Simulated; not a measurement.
input.yaml

```yaml
crystal:
  lattice:
    - [-2.1571299987, 2.5143080657, 1.3458892495]
    - [2.5143080657, -2.1571299987, 1.3458892495]
    - [2.6017130421, 2.6017130421, -0.6917169657]
  atoms:
    - { symbol: Pt, position: [0.0158658084, 0.9841341916, 0.0] }
    - { symbol: Pt, position: [0.7341341916, 0.2658658084, 0.5] }
hamiltonian:
  xc: revpbe
  pseudopotentials:
    kind: paw
    paw:
      Pt: "pseudopotentials/Pt.paw"
basis:
  ecutwfc: 420
  fft_grid_basis: typed
kpoints:
  mp_grid: { grid: [20, 20, 14], shift: [0, 0, 0] }
magnetization:
  spin_polarized: false
scf:
  occupations: { method: fermi_dirac, width: 0.1 }
output:
  write_density: true
  write_potential: true
  elf: true
  volumetric_format: npy
```

and its output:

```
Engine: dft, aarch64-unknown-linux-gnu
Pseudopotentials: kind: paw
Pseudopotential: Pt, paw, valence charge 18, recommended cutoff 420 eV (normal) 
Functional definition: revPBE
  parameter kappa = 1.245
  parameter beta = 0.06672455060314922
  exchange = pbe_x(kappa = kappa, mu = beta*pi^2/3)
  correlation = pbe_c(beta = beta)
Crystal: 2 atoms, lattice volume = 33.869 Å³
Basis set: ecut = 420 eV, 663 PW (Γ)
Bands: 22, of which v1, the nominal top of the filled ones, is band 18 counted from 1 (17 counted from 0)
Symmetry: 4 space group operations
Space group: C2/c (ITA 15), of the structure as read, at distance tolerance 3.2e-5 Å
k-points: 1482 of 5600
Non-local potential: Pt, projectors of the file, l = 0: 3, l = 1: 2, l = 2: 2, l = 3: 1
PAW form: soft (Blöchl's): semilocal exchange-correlation on the pseudo side does not see the compensation charge
PAW frozen core: Pt, regenerated for the run's functional, and the local potential with it (the file was generated under x = pbe(κ = 0.804, μ = 0.2195149727645171), c = pbe(β = 0.06672455060314922))
PAW one-centre angular grid: Pt, 590 points (default); XC on 64 Gauss nodes
Initial density: superposition of atomic densities (neutral atoms: chi_scale 0, normalization atom), corrected by the library's trained network
Initial wavefunctions: pseudopotential atomic-orbital guess
Functional: x = revpbe(κ = 1.245, μ = 0.2195149727645171), c = pbe(β = 0.06672455060314922)
SCF iter   1: F=—  HF=-25065.391778 eV  |F-HF|=—  |Δ(HF+E_count)|=         —  Δρ=9.05e-3  dr2=6.58e-3  ethr=1.77e-3  ⟨swp⟩=4.9  Hψ=123370  notcnv=0
SCF iter   2: F=—  HF=-25065.394485 eV  |F-HF|=—  |Δ(HF+E_count)|=   2.71e-3  Δρ=5.05e-3  dr2=2.23e-3  ethr=1.83e-5  ⟨swp⟩=2.0  Hψ=56683  notcnv=0
SCF iter   3: F=—  HF=-25065.395059 eV  |F-HF|=—  |Δ(HF+E_count)|=   5.73e-4  Δρ=4.37e-4  dr2=3.08e-5  ethr=6.21e-6  ⟨swp⟩=2.6  Hψ=46286  notcnv=0
SCF iter   4: F=—  HF=-25065.395068 eV  |F-HF|=—  |Δ(HF+E_count)|=   8.90e-6  Δρ=9.15e-5  dr2=1.65e-6  ethr=8.55e-8  ⟨swp⟩=2.5  Hψ=52715  notcnv=0
iter 5 did not close the SCF: its close was put off for the readings that it lacked (scf_convergence_deferred on its scf_iter line)
SCF iter   5: F=-25065.395068 eV  HF=-25065.395068 eV  |F-HF|=3.69e-8  |Δ(HF+E_count)|=   5.48e-7  Δρ=2.00e-5  dr2=7.95e-8  ethr=4.59e-9  ⟨swp⟩=2.6  Hψ=47305  notcnv=0
SCF iter   6: F=-25065.395068 eV  HF=-25065.395068 eV  |F-HF|=1.00e-9  |Δ(HF+E_count)|=   4.57e-8  Δρ=4.30e-6  dr2=4.99e-9  ethr=2.21e-10  ⟨swp⟩=1.0  Hψ=88096  notcnv=0
SCF 1 converged in 6 iterations: F = -25065.395068 eV  dr2 = 4.99e-9
SCF converged after 6 iterations
Free energy (F): -25065.395068 eV
Harris-Foulkes:  -25065.395068 eV  (|F-HF|=1.00e-9)
Internal energy: -25065.319779 eV  (E = F + TS)
E sigma→0 (E₀):  -25065.357424 eV
Entropy (-TS):   -0.075289 eV (-37.645 meV/atom)
Fermi energy:    20.245327 eV
--- Per-component energies (eV) ---
  E_band       = -363.119894
  E_kinetic    = 1273.419741
  E_local      = -3326.472064  (includes V_loc(G=0)·N_el)
  E_nonlocal   = 398.529036
  E_hartree    = 1235.945573
  E_xc         = -523.007374
  E_vxc        = -604.256297  (∫ρ·V_xc dr)
  E_paw        = -18927.404308  (= ΣΔE_a)
  E_vpaw       = -576.229936  (= ΣTr[D̂ρ^β])
  E_aug_tail   = 0.000388  (compensation charges beyond the density's cutoff)
  E_ewald      = -5196.276743
  E_core_change = -0.054026  (= ΣΔE_core)
  E_smearing   = -0.075289  (= −TS)
  E_closure    = 0.000000  (closes the sum)
  Σ components = -25065.395068   (vs F -25065.395068, Δ=0.00e0)
--- Band table (eV; the first three rows and the last of 1482) ---
  k-point 0: bands = ["-78.1446", "-78.0948", "-32.5860", "-32.4167", "-32.3104", "-32.2404", "-32.1543", "-32.1069", "11.0896", "14.0640", "14.9385", "15.0574", "16.0204", "18.1566", "18.4882", "18.6241", "19.4092", "19.8125", "20.9835", "23.8529", "27.3868", "29.8707"]
  k-point 1: bands = ["-78.1439", "-78.0954", "-32.5810", "-32.4129", "-32.3095", "-32.2413", "-32.1601", "-32.1108", "11.1637", "14.1014", "14.7812", "15.2842", "16.0011", "17.9826", "18.3616", "18.8245", "19.5360", "19.6976", "20.9290", "23.4064", "27.5437", "30.3855"]
  k-point 2: bands = ["-78.1421", "-78.0972", "-32.5661", "-32.4015", "-32.3068", "-32.2438", "-32.1773", "-32.1225", "11.3832", "14.1998", "14.6563", "15.6244", "15.9438", "17.7175", "18.1018", "19.1659", "19.3995", "19.7943", "20.7469", "22.3768", "27.9905", "31.6016"]
  k-point 1481: bands = ["-78.1193", "-78.1193", "-32.5596", "-32.5596", "-32.2771", "-32.2771", "-32.0935", "-32.0935", "13.7611", "13.7611", "15.8537", "15.8537", "18.2450", "18.2450", "18.5392", "18.5392", "19.3580", "19.3580", "19.6258", "19.6258", "24.7196", "24.7196"]
```

Timing: the run behind this (2 atoms in its input) needed 29 s of wall time on 2 threads of Arm Neoverse V1. The host was shared, so the time is rough. The program was a development build.
